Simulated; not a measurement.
## Ca$_{7}$NiS$_{8}$ single point

input.yaml

```yaml
crystal:
  lattice:
    - [0.0, 5.69587733, 5.69587733]
    - [5.69587733, 0.0, 5.69587733]
    - [5.69587733, 5.69587733, 0.0]
  atoms:
    - { symbol: Ni, position: [0.0, 0.0, 0.0], spin: 2.0 }
    - { symbol: Ca, position: [0.0, 0.0, 0.5] }
    - { symbol: Ca, position: [0.0, 0.5, 0.0] }
    - { symbol: Ca, position: [0.0, 0.5, 0.5] }
    - { symbol: Ca, position: [0.5, 0.0, 0.0] }
    - { symbol: Ca, position: [0.5, 0.0, 0.5] }
    - { symbol: Ca, position: [0.5, 0.5, 0.0] }
    - { symbol: Ca, position: [0.5, 0.5, 0.5] }
    - { symbol: S, position: [0.25, 0.25, 0.25] }
    - { symbol: S, position: [0.256663384, 0.256663384, 0.743336616] }
    - { symbol: S, position: [0.256663384, 0.743336616, 0.256663384] }
    - { symbol: S, position: [0.256663384, 0.743336616, 0.743336616] }
    - { symbol: S, position: [0.743336616, 0.256663384, 0.256663384] }
    - { symbol: S, position: [0.743336616, 0.256663384, 0.743336616] }
    - { symbol: S, position: [0.743336616, 0.743336616, 0.256663384] }
    - { symbol: S, position: [0.75, 0.75, 0.75] }
kpoints:
  mp_grid: { grid: [4, 4, 4], shift: [0, 0, 0] }
magnetization:
  spin_polarized: true
scf:
  occupations: { method: gaussian, width: 0.0249 }
  lower_state_search: "off"
  max_iter: 200
hamiltonian:
  pseudopotentials: { kind: paw }
  xc: pbe
  hubbard:
    projectors: all-electron-ortho-atomic
    sites: [{ species: Ni, l: d, u_eff: 4.1 }]
basis:
  ecutwfc: 420
  fft_grid_basis: typed
output:
  forces: true
  stress: true
  eigenvalues: true
  populations: true
  elf: true
  write_potential: true
  volumetric_format: npy
  dos:
    e_range: [-12, 8]
    de: 0.05
    projected: { site_lists: { Ca: [Ca], Ni: [Ni], S: [S] } }
checkpoint:
  read: saved_state
```

The saved state is an earlier solution for the same cell, perhaps on another mesh. Magnetic state (reached from a saved solution, and it need not be the lowest): Ni1 up.

Excerpt of what it printed:

```
Ni: projections on atomic orbitals take those of the free atom [Ne] 3s2 3p6 3d8 4s2, of charge +0.00 (hamiltonian.pseudopotentials.projection_atoms); the dataset's partial waves leave at most 1.6e-6 of an orbital's norm unspanned inside its sphere
Ca: projections on atomic orbitals take those of the free atom [Ne] 3s2 3p6 4s2, of charge +0.00 (hamiltonian.pseudopotentials.projection_atoms); the dataset's partial waves leave at most 2.9e-7 of an orbital's norm unspanned inside its sphere
S: projections on atomic orbitals take those of the free atom [Ne] 3s2 3p4, of charge +0.00 (hamiltonian.pseudopotentials.projection_atoms); the dataset's partial waves leave at most 1.6e-7 of an orbital's norm unspanned inside its sphere
Pseudopotentials: kind: paw
Pseudopotential: Ni, paw, valence charge 18, recommended cutoff 420 eV (normal), Ni.paw
Pseudopotential: Ca, paw, valence charge 10, recommended cutoff 420 eV (normal), Ca.paw
Pseudopotential: S, paw, valence charge 6, recommended cutoff 420 eV (normal), S.paw
Functional definition: PBE
  exchange = pbe_x(kappa = kappa, mu = beta*pi^2/3)
  correlation = pbe_c(beta = beta)
Crystal: 16 atoms, lattice volume = 369.583 Å³
Basis set: ecut = 420 eV, 7239 PW (Γ), exchange–correlation on 108×108×108 points (8 copies of the dense FFT grid, shifted against one another)
Bands: 85, of which v1, the nominal top of the filled ones, is band 68 counted from 1 (67 counted from 0)
Symmetry: 48 space group operations
Space group: Fm-3m (ITA 225), of the structure as read, at distance tolerance 7.2e-5 Å
Magnetic group: BNS 225.116 (UNI 1618), of the structure as read, at distance tolerance 7.2e-5 Å
k-points: 8 of 64
Initial density: read from a saved state, or passed on in memory by an earlier SCF of this step, an earlier step, the calling program or the single point that the run made first
Starting moments: Σ|m| = 2 μB on 1 of 16 sites; this step starts from the density that it was given
Functional: x = pbe(κ = 0.804, μ = 0.2195), c = pbe(β = 0.0667)
SCF iter   1: F=—  Δρ=1.06e-2  dr2=2.81e-2  dr2_m=1.08e-1  M=2.000 μB ∫|m|=2.160 μB  defer=2
SCF iter   2: F=—  Δρ=3.69e-3  dr2=1.40e-2  dr2_m=1.58e-3  M=2.000 μB ∫|m|=2.089 μB  defer=14
SCF iter   3: F=—  Δρ=2.67e-3  dr2=5.72e-3  dr2_m=2.30e-4  M=2.000 μB ∫|m|=2.089 μB  defer=27
SCF iter   4: F=—  Δρ=3.94e-4  dr2=3.46e-4  dr2_m=1.63e-4  M=2.000 μB ∫|m|=2.088 μB  defer=133
SCF iter   5: F=—  Δρ=2.29e-4  dr2=1.19e-4  dr2_m=1.17e-4  M=2.000 μB ∫|m|=2.087 μB  defer=133
SCF iter   6: F=—  Δρ=1.37e-4  dr2=2.25e-5  dr2_m=4.31e-5  M=2.000 μB ∫|m|=2.086 μB  defer=133
SCF iter   7: F=—  Δρ=1.03e-4  dr2=6.05e-6  dr2_m=3.31e-5  M=2.000 μB ∫|m|=2.085 μB  defer=133
SCF iter   8: F=—  Δρ=7.95e-5  dr2=2.50e-6  dr2_m=1.73e-5  M=2.000 μB ∫|m|=2.085 μB  defer=133
SCF iter   9: F=—  Δρ=8.59e-5  dr2=3.25e-5  dr2_m=4.64e-6  M=2.000 μB ∫|m|=2.084 μB  defer=133
SCF iter  10: F=—  Δρ=7.81e-6  dr2=1.32e-7  dr2_m=1.25e-7  M=2.000 μB ∫|m|=2.083 μB  defer=133
SCF iter  11: F=-25801.9965 eV  Δρ=3.75e-6  dr2=6.57e-8  dr2_m=1.52e-8  M=2.000 μB ∫|m|=2.083 μB
SCF iter  12: F=-25801.9965 eV  Δρ=1.65e-6  dr2=1.38e-8  dr2_m=1.80e-9  M=2.000 μB ∫|m|=2.083 μB
SCF iter  13: F=-25801.9965 eV  Δρ=1.00e-5  dr2=6.21e-7  dr2_m=5.08e-8  M=2.000 μB ∫|m|=2.083 μB  κ⁻¹=1.0e0(r=1)
SCF iter  14: F=-25801.9965 eV  Δρ=5.09e-7  dr2=2.50e-9  dr2_m=1.57e-10  M=2.000 μB ∫|m|=2.083 μB
Magnetization: 2.0000 μB (69.0000 up, 67.0000 down)
Absolute magnetization: 2.0818 μB (∫|ρ↑−ρ↓|, with the PAW one-centre terms)
Spin contamination: 0.0030 ħ² per cell (⟨S²⟩ above its minimum at these occupations)
Per-site moments (μB) at R_I (Å): [(1.6110, 1.2061), (-0.0005, 1.1748), (-0.0005, 1.1748), (-0.0005, 1.1748), (-0.0005, 1.1748), (-0.0005, 1.1748), (-0.0005, 1.1748), (0.0213, 1.1435), (2.287e-5, 1.1748), (0.0500, 1.1435), (0.0500, 1.1435), (0.0500, 1.1435), (0.0500, 1.1435), (0.0500, 1.1435), (0.0500, 1.1435), (2.287e-5, 1.1748)]
Free energy (F): -25801.9965 eV
Harris-Foulkes:  -25801.9965 eV  (|F-HF|=1.97e-9)
Internal energy: -25801.9965 eV  (E = F + TS)
E sigma→0 (E₀):  -25801.9965 eV
Fermi energy:    6.2070 eV
--- Per-component energies (eV) ---
  E_band       = -1480.6862
  E_kinetic    = 3080.6161
  E_local      = -11231.5805  (includes V_loc(G=0)·N_el)
  E_nonlocal   = 1314.8738
  E_hartree    = 4204.9190
  E_xc         = -1826.9269
  E_vxc        = -2012.8056  (∫ρ·V_xc dr)
  E_hubbard    = 0.7071  (on-site DFT+U / exact-exchange correction)
  E_vhub       = -15.8183  (the Hubbard potential's part of the band-sum identity)
  E_paw        = -12446.3980  (= ΣΔE_a)
  E_vpaw       = -1025.8133  (= ΣTr[D̂ρ^β])
  E_aug_tail   = 0.0005  (compensation charges beyond the density's cutoff)
  E_ewald      = -8898.2076
  E_smearing   =  0.0000  (= −TS)
--- Forces (eV/Å), atoms counted from 1 ---
  atom   1  Ni     0.0000     0.0000     0.0000
  atom   2  Ca     0.0000     0.0000     0.0000
  atom   3  Ca     0.0000     0.0000     0.0000
  atom   4  Ca     0.0000     0.0000     0.0000
  atom   5  Ca     0.0000     0.0000     0.0000
  atom   6  Ca     0.0000     0.0000     0.0000
  atom   7  Ca     0.0000     0.0000     0.0000
  atom   8  Ca     0.0000     0.0000     0.0000
  atom   9  S      0.0000     0.0000     0.0000
  atom  10  S      0.0000     0.0000    -1.0515
  atom  11  S      0.0000    -1.0515     0.0000
  atom  12  S      1.0515     0.0000     0.0000
  atom  13  S     -1.0515     0.0000     0.0000
  atom  14  S      0.0000     1.0515     0.0000
  atom  15  S      0.0000     0.0000     1.0515
  atom  16  S      0.0000     0.0000     0.0000
--- Stress (GPa, compression-positive) ---
       -1.3174       0.0000       0.0000
        0.0000      -1.3174       0.0000
        0.0000       0.0000      -1.3174
  P = ⅓ Tr σ = -1.3174 GPa (-13.174 kbar)
```

Absolute energies hang on the potentials; compare differences alone.

Origin: a cell with a point defect, so it need not be a known compound.

Cost: the run behind this (16 atoms in its input) took 27 s on 2 threads (processor not recorded). The program was a development build.
